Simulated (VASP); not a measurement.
# Si2HC2 in VASP: a series of runs, part 2 of 2

VASP 6.6.1. Earlier steps stand in the parts before.

## Step 3: Single point, r2SCAN

File INCAR:

```
PREC = Accurate
ENCUT = 450
EDIFF = 1E-6
ISMEAR = 0
SIGMA = 0.05
LREAL = F
LASPH = T
NELM = 100
ALGO = Normal
ISIF = 2
LWAVE = F
LCHARG = T
METAGGA = R2SCAN
LMIXTAU = T
LELF = T
LVHAR = T
LVACPOTAV = T
NBANDS = 28
```

File KPOINTS:

```
regular mesh
0
Gamma
  8 8 1
```

File POSCAR:

```
Si2HC2
1.0
    3.0800000000      0.0000000000      0.0000000000
   -1.5400000000      2.6673580000      0.0000000000
    0.0000000000      0.0000000000     23.7900000000
C Si H
4 4 2
Direct
    0.0000000000      0.0000000000      0.3211910000
    0.3333330000      0.6666670000      0.4251480000
    0.6666670000      0.3333330000      0.5313090000
    0.3333330000      0.6666670000      0.6369440000
    0.3333330000      0.6666670000      0.3458510000
    0.6666670000      0.3333330000      0.4517340000
    0.3333330000      0.6666670000      0.5575760000
    1.0000000000      0.0000000000      0.6627630000
    0.0000000000      0.0000000000      0.7194821744
    0.0000000000      0.0000000000      0.2748610000
```

Potentials or basis: VASP PAW PBE potentials, release 64 (C, Si, H).

The run is started by

```console
$ cat potpaw_PBE.64/C/POTCAR potpaw_PBE.64/Si/POTCAR potpaw_PBE.64/H/POTCAR > POTCAR
$ mpirun -np 1 vasp_std > vasp.out
```

OUTCAR:

```text
PREC = Accurate
   ENCUT = 450
   EDIFF = 1E-6
   ISMEAR = 0
   LREAL = F
   LASPH = T
   NELM = 100
   ISIF = 2
   METAGGA = R2SCAN

 ion  position               nearest neighbor table
   1  0.000  0.000  0.321-  10 1.10   5 1.87   5 1.87   5 1.87
   2  0.333  0.667  0.425-   5 1.89   6 1.89   6 1.89   6 1.89
   3  0.667  0.333  0.531-   7 1.88   7 1.88   7 1.88   6 1.89
   4  0.333  0.667  0.637-   8 1.88   8 1.88   8 1.88   7 1.89
   5  0.333  0.667  0.346-   1 1.87   1 1.87   1 1.87   2 1.89   6 3.08   6 3.08   6 3.08
   6  0.667  0.333  0.452-   2 1.89   2 1.89   2 1.89   3 1.89   7 3.08   7 3.08   7 3.08   5 3.08
                             5 3.08   5 3.08
   7  0.333  0.667  0.558-   3 1.88   3 1.88   3 1.88   4 1.89   8 3.07   8 3.07   8 3.07   6 3.08
                             6 3.08   6 3.08
   8  0.000  0.000  0.663-   9 1.35   4 1.88   4 1.88   4 1.88   7 3.07   7 3.07   7 3.07
   9  0.000  0.000  0.719-   8 1.35
  10  0.000  0.000  0.275-   1 1.10

  LATTYP: Found a hexagonal cell.
 ALAT       =     3.0800000000
 C/A-ratio  =     7.7240259740

[... 192 lines left out ...]
      1     -15.3194      2.00000
      2     -14.6858      2.00000
      3     -13.7033      2.00000
      4     -12.5424      2.00000
      5      -7.9330      2.00000
      6      -6.6813      2.00000
[... 299 lines left out ...]
     27      10.0238      0.00000
     28      10.8889      0.00000

------------------------ aborting loop because EDIFF is reached ----------------------------------------

  FORCE on cell =-STRESS in cart. coord.  units (eV):
  Direction    XX          YY          ZZ          XY          YZ          ZX
  --------------------------------------------------------------------------------------
  -------------------------------------------------------------------------------------
  Total        0.3556038      0.3556038      4.3730796      0.0000000      0.0000000     -0.0000000
  in kB        2.9150805      2.9150799     35.8485422      0.0000000      0.0000000     -0.0000000
  external PRESSURE =      13.8929009 kB  Pullay stress =       0.0000000 kB

 VOLUME and BASIS-vectors are now :
 -----------------------------------------------------------------------------
  energy-cutoff  :      450.00
  volume of cell :      195.45
      direct lattice vectors                 reciprocal lattice vectors
     3.080000000  0.000000000  0.000000000     0.324675325  0.187451403  0.000000000
    -1.540000000  2.667358000  0.000000000     0.000000000  0.374902806  0.000000000
     0.000000000  0.000000000 23.790000000     0.000000000  0.000000000  0.042034468

 POSITION                                       TOTAL-FORCE (eV/Angst)
 -----------------------------------------------------------------------------------
      0.00000      0.00000      7.64113         0.000000     -0.000000     -0.004094
     -0.00000      1.77824     10.11427        -0.000000      0.000000     -0.008065
      1.54000      0.88912     12.63984        -0.000000     -0.000000     -0.012558
     -0.00000      1.77824     15.15290         0.000000      0.000000     -0.074430
     -0.00000      1.77824      8.22780         0.000000     -0.000000      0.011458
      1.54000      0.88912     10.74675        -0.000000     -0.000000      0.013232
     -0.00000      1.77824     13.26473         0.000000      0.000000      0.021869
      0.00000      0.00000     15.76713        -0.000000     -0.000000     -3.261107
      0.00000      0.00000     17.11648         0.000000     -0.000000      3.320563
      0.00000      0.00000      6.53894         0.000000     -0.000000     -0.006869
 -----------------------------------------------------------------------------------
    total drift:                                0.000475     -0.000274      0.000390

  FREE ENERGIE OF THE ION-ELECTRON SYSTEM (eV)
  ---------------------------------------------------
  free  energy   TOTEN  =       -84.0510042101 eV

  energy  without entropy=      -84.0510042101  energy(sigma->0) =      -84.05100421
```

It took 5.4 min on 1 thread of Intel Xeon 6975P-C (Granite Rapids), shared host; peak memory 0.35 GiB.

Results:

| Property | Result |
| --- | --- |
| Free energy | -84.0510 eV |
| Largest force | 3.321 eV/Å |
| Band gap on the k mesh | 2.93 eV, indirect (least direct gap 4.22 eV) |

Forces in eV/Å, atoms in the order of the input:
```
C    0.000  0.000 -0.004
C    0.000  0.000 -0.008
C    0.000  0.000 -0.013
C    0.000  0.000 -0.074
Si   0.000  0.000  0.011
Si   0.000  0.000  0.013
Si   0.000  0.000  0.022
Si   0.000  0.000 -3.261
H    0.000  0.000  3.321
H    0.000  0.000 -0.007
```

Caveat: the cutoff is under 1.25 times the usual one of these potentials, so pressure, stress and relaxed cells hold a basis-set (Pulay) error; the PAW data sets were made with another functional, which shifts forces and pressure a little.
